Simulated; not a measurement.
Theory: DFT PBE, scalar-relativistic, plane waves, PAW. Settings: cutoff 420 eV, Γ-centred meshes spaced at most about 0.3 Å⁻¹ (2π included), Gaussian smearing. No spin polarisation.

All energies are static (0 K, no zero-point motion).

Problem. Order these relaxed structures of MgCd₂S₃ by energy, lowest first, with the energy over the lowest of them.
A.

Space group Cmc2_1 (No. 36). a = 12.425 Å, b = 7.172 Å, c = 6.731 Å, α = 90.00°, β = 90.00°, γ = 90.00°
| atom | site | symmetry | x | y | z |
| --- | --- | --- | --- | --- | --- |
| Mg | 4a | m.. | 0.0000 | 0.8355 | 0.5005 |
| Cd | 8b | 1 | 0.8348 | 0.3312 | 0.5012 |
| S | 8b | 1 | 0.8382 | 0.3290 | 0.1193 |
| S | 4a | m.. | 0.0000 | 0.8440 | 0.1334 |

B.

Space group I4/mmm (No. 139). a = 3.831 Å, b = 3.831 Å, c = 16.277 Å, α = 90.00°, β = 90.00°, γ = 90.00°
```csv
atom,site,symmetry,x,y,z
Mg,2b,4/mmm,0.5000,0.5000,0.0000
Cd,4e,4mm,0.5000,0.5000,0.3336
S,2a,4/mmm,0.0000,0.0000,0.0000
S,4e,4mm,0.5000,0.5000,0.1632
```

Solution. A (0 meV/atom), B (108 meV/atom). Counting S atoms around Cd and Mg (those within 1.25 times the shortest such distance or 1.15 times the sum of covalent radii, 1.27 where that leaves under three): A has Mg 4, Cd 4; B has Mg 6, Cd 6. Both come from invented guesses.

Cells relaxed within their symmetry can be saddle points. Some types were kept out of the candidates beforehand, so the set may lack a known form.
